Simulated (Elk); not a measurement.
A metal with nuclear charge 76.48 (Os–Ir)

The nuclei carry fractional charges, and the cell as many electrons: an alchemical model of alloying.

Elk 11.2.3 (with local patches), all-electron APW+lo, LDA, scalar-relativistic bands, R·Kmax = 7.5, lmax = 8, energies extrapolated to zero smearing, Fermi–Dirac smearing of 0.082 eV, spheres of 2.28 bohr, meshes bcc 18×18×18, fcc 18×18×18, hcp 17×17×9; all structures at 12.66 Å³/atom, hcp at c/a = 1.62. For eight real non-magnetic metals such differences agreed with a second LAPW code within 2 meV/atom on the same meshes, but the meshes themselves leave up to 10 meV/atom. N(EF) comes from the interpolated density of states. The volume was set, not relaxed.

Question: Which structure is lowest at this volume?

Answer: hcp, 31 meV/atom below fcc:

| structure | E − E(bcc, no spin) (meV/atom) | N(EF), interpolated DOS (states/eV/atom) |
| --- | --- | --- |
| bcc | 0.0 | 1.40 |
| fcc | -955.7 | 0.67 |
| hcp | -986.2 | 0.64 |

Run times: 3 timed runs behind this took 53 s to 2.1 min of wall time each, on one thread of Arm Neoverse N1. Launch command: `OMP_NUM_THREADS=1 elk`. The hosts were shared, so the times are rough.
